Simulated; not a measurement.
# Two states of Mo2P2O9

```
CELL_PARAMETERS angstrom
3.59331 3.64527 -0.10790
3.77820 -3.83508 -0.08141
3.60871 -0.06514 -6.48074
ATOMIC_POSITIONS crystal
Mo 0.73816 0.25543 0.49420
Mo 0.27399 0.75098 0.97836
P 0.86837 0.62956 0.77926
P 0.61346 0.83372 0.29072
O 0.07297 0.41271 0.27814
O 0.40973 0.08950 0.74324
O 0.91602 0.90797 0.57688
O 0.91353 0.88445 0.08818
O 0.07233 0.53035 0.88463
O 0.55734 0.07416 0.36454
O 0.76904 0.38026 0.72369
O 0.35444 0.78910 0.20794
O 0.56859 0.55809 0.93652
```

Method: r2SCAN; PAW, plane waves to 500 eV, 4×4×3 (shifted by 0.5, 0.5, 0.5 steps) mesh, fermi-dirac occupations (width 0.0312 eV), atoms fixed. The cell carries a charge of -2 e on a uniform background.

State A: Mo1 up, Mo2 up (collinear spin). State B: Mo1 up, Mo2 down (collinear spin).

Compare the two self-consistent states.

State A is lower by 19.7 meV an atom at zero smearing.

```tsv
state	free energy (meV/atom)	largest moment in a small sphere (μB)	net moment (μB/cell)	gap on mesh (eV)	pressure (GPa)	largest force (eV/Å)
A	0.0	1.01	4.00	0.16	n/a	7.03
B	19.2	0.97	0.96	metal	n/a	6.97
```

Origin: a cell with a point defect, so it need not be a known compound. Caveats: an odd or shifted mesh can miss the band edges, so this level's true gap may be smaller; atoms or cell far from equilibrium; charged cell with a uniform background; the k mesh is coarse if the cell is a metal.

Cost: of two timed runs behind this (inputs of 13 atoms), the shorter needed 4.8 min of wall time and the longer 5.4 min, on 2 threads of Arm Neoverse N1. Launch command: `dft run input.yaml --threads 2 --pin off --max-ram 5120MiB --backend cpu --events-out ev --progress --plain --runs-dir out`. The hosts were shared, and the program was a development build.
